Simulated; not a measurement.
The elements of this relaxed trial crystal are hidden behind letters.

```
lattice vectors (Å)
  -3.5407    3.5407    6.3002
   3.5407   -3.5407    6.3002
   3.5407    3.5407   -6.3002
fractional positions
X 0.4899 0.9899 0.1780
X 0.1881 0.6881 0.1780
X 0.5101 0.0101 0.8220
X 0.8119 0.3119 0.8220
X 0.0101 0.1881 0.5000
X 0.3119 0.4899 0.5000
X 0.9899 0.8119 0.5000
X 0.6881 0.5101 0.5000
Z 0.5000 0.5000 0.0000
Z 0.0000 0.0000 0.0000
Q 0.3629 0.1371 0.5000
Q 0.6371 0.8629 0.5000
Q 0.8629 0.3629 0.2258
Q 0.1371 0.6371 0.7742
Q 0.7500 0.7500 0.0000
Q 0.2500 0.2500 0.0000
```

All numbers below come from an electronic-structure code, DFT PBE, scalar-relativistic, plane waves, PAW. Plane waves to 420 eV, a 6×6×6 mesh through Γ for the 16-atom cell and 0.10 eV Gaussian smearing; no spin polarisation.

* Space group: I4/mcm (No. 140)
* Conventional cell: a = 7.081 Å, c = 12.600 Å
* Volume per atom: 19.75 Å³
* Density: 8.00 g/cm³
* Formation energy: −0.73 eV/atom
* Gap on the 6×6×6 mesh of the 16-atom cell: 0 eV (a metal)

Energies are uncorrected and count from the elements' standard states at the same level.

Problem. X is a d-block element of period 5, Z is a d-block element of period 6 and Q is a p-block element of period 4. Which elements are they?

Solution. X = Zr, Z = Hf, Q = Ge, so the formula is HfZr4Ge3. Density times volume gives a mean mass of 8.00 × 19.75/1.6605 = 95.2 u per atom, and this set has 95.2 u. Zr is surrounded by 5 Ge at 2.78–2.94 Å, 4 Zr at 3.07–3.38 Å and 2 Hf at 3.27 Å; Hf is surrounded by 4 Ge at 2.75 Å, 2 Ge at 3.15 Å and 8 Zr at 3.27 Å; Ge on a site of symmetry m2m is surrounded by 1 Ge at 2.75 Å, 2 Hf at 2.75 Å and 6 Zr at 2.78–2.85 Å; 1 more site not described. Other sets within the hints have nearly the same mass, so mass alone doesn't settle it; this one was computed.

Spin–orbit coupling, which can matter for Hf, is left out. A structure relaxed within its symmetry needn't be a true minimum. Another cell of the same search, in P6_322, lies 53 meV/atom lower, so this cell isn't the stable form at this level.

Wall-clock times with 16 atoms in the input, where recorded: PBE single point, 2.1 min; PBE cell relaxation (3 runs), 3 to 10 min each. They ran on one thread of Intel Xeon Platinum 8488C (Sapphire Rapids). Launch command: `dft run input.yaml --threads 1 --pin off --max-ram 2560MiB --backend cpu --events-out ev --progress --plain --runs-dir out`. The times give a sense of scale, and aren't a controlled comparison. The hosts were shared, and the program was a development build.
